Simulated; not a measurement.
# What a trial cell of CsBe₃ relaxes into

Computed with DFT PBE, scalar-relativistic, plane waves, PAW. Cutoff 420 eV, Γ-centred k mesh, Gaussian smearing, no spin polarisation in the final step.

The start puts CsBe₃ on the A15 structure type (Pm-3n, No. 223), with Cs in place of Si, Be in place of Cr, at a guessed volume.

```xyz
8
Lattice="5.2094 0.0000 0.0000 0.0000 5.2094 0.0000 0.0000 0.0000 5.2094" Properties=species:S:1:pos:R:3 pbc="T T T"
Cs    0.0000    0.0000    0.0000
Cs    2.6047    2.6047    2.6047
Be    0.0000    2.6047    1.3024
Be    0.0000    2.6047    3.9071
Be    1.3024    0.0000    2.6047
Be    3.9071    0.0000    2.6047
Be    2.6047    3.9071    0.0000
Be    2.6047    1.3024    0.0000
```

Cell and atoms relax at zero pressure; the relaxation can't lower the symmetry of the start. After a coarse first stage the cell is made exact in the group found at 0.06 Å.

Energies over the elements count from the elements' standard structures at the same level, with no empirical corrections.

**Question.** Which crystal results?

**Answer.** It keeps Pm-3n (No. 223). The result has the A15 structure. Conventional cell: a = 5.583 Å. Cs is coordinated by 12 Be at 3.12 Å; Be is coordinated by 2 Be at 2.79 Å, 4 Cs at 3.12 Å and 8 Be at 3.42 Å.

```
Cs Be
1.0
     5.58329    0.00000    0.00000
     0.00000    5.58329    0.00000
     0.00000    0.00000    5.58329
Cs Be
2 6
Direct
  0.00000 0.00000 0.00000
  0.50000 0.50000 0.50000
  0.00000 0.50000 0.25000
  0.00000 0.50000 0.75000
  0.25000 0.00000 0.50000
  0.75000 0.00000 0.50000
  0.50000 0.75000 0.00000
  0.50000 0.25000 0.00000
```

**Question.** What are its volume, energy, density and gap?

**Answer.** The volume per atom is 21.76 Å³. The density is 3.05 g/cm³ and the energy over the elements is 1.84 eV/atom. The gap on the 8×8×8 mesh is 0 eV (a metal).

The final run used a 8×8×8 mesh on its 8-atom cell and 0.10 eV smearing. The k mesh leaves about 4 meV/atom of noise in metals. A structure relaxed within its symmetry needn't be a true minimum.

Cost: 3 runs of about 1.6 core-minutes in all, on Arm Neoverse N1 (shared hosts).